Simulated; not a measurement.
The calculation used an electronic-structure code, DFT PBE, scalar-relativistic, plane waves, PAW. Settings: cutoff 420 eV, Γ-centred meshes spaced at most about 0.3 Å⁻¹, and about 0.25 Å⁻¹ or finer for metals (2π included), Gaussian smearing. No spin polarisation.

All energies are static (0 K, no zero-point motion).

Two relaxed structures of Mg3SeS2:

A.

```
Mg Se S
1.0
     6.53859    0.00000    0.00000
    -3.26930    5.66259    0.00000
     0.00000    0.00000    3.38827
Mg Se S
3 1 2
Direct
  0.50000 0.00000 0.50000
  0.00000 0.50000 0.50000
  0.50000 0.50000 0.50000
  0.00000 0.00000 0.00000
  0.33333 0.66667 0.00000
  0.66667 0.33333 0.00000
```

B.

```
Mg Se S
1.0
     3.76367    0.00000    0.00000
    -1.88183    3.25943    0.00000
     0.00000    0.00000    9.22364
Mg Se S
3 1 2
Direct
  0.00000 0.00000 0.50000
  0.66667 0.33333 0.17567
  0.33333 0.66667 0.82433
  0.00000 0.00000 0.00000
  0.33333 0.66667 0.33776
  0.66667 0.33333 0.66224
```

Question: Which would you expect to be lower, and how large is the difference?

Answer: B is lower, by 0.56 eV/atom. A has space group P6/mmm (No. 191), 20.9 Å³/atom and no gap on its mesh; B has Se and S ordered on rock salt sites, space group P-3m1 (No. 164), 18.9 Å³/atom and a gap of 1.97 eV. Counting S or Se atoms around Mg (for each partner element, those within 1.25 times its shortest distance or 1.15 times the sum of covalent radii, where it is the nearest in units of that sum or under 1.3), A has Mg 4 and B has Mg 6. The denser one is the lower, and pressure would at first widen the difference. In A, Mg has 4 S at 2.54 Å, 6 Mg at 3.27–3.39 Å and 4 Se at 3.68 Å; around Se lie 2 Se at 3.39 Å, 12 Mg at 3.68 Å and 6 S at 3.78 Å (long against the sum of covalent radii); S has 6 Mg at 2.54 Å, 2 S at 3.39 Å, 3 S at 3.78 Å and 3 Se at 3.78 Å. In B, Mg on a site of symmetry -3m has 6 S at 2.64 Å; around Se lie 6 Mg at 2.71 Å; S is surrounded by 6 Mg at 2.64 Å; 1 more site not described. Both come from invented guesses.

Kohn–Sham gaps at this level usually fall short of measured ones. The zero gap of P6/mmm may come from the functional, which often closes small gaps. Cells relaxed within their symmetry can be saddle points.
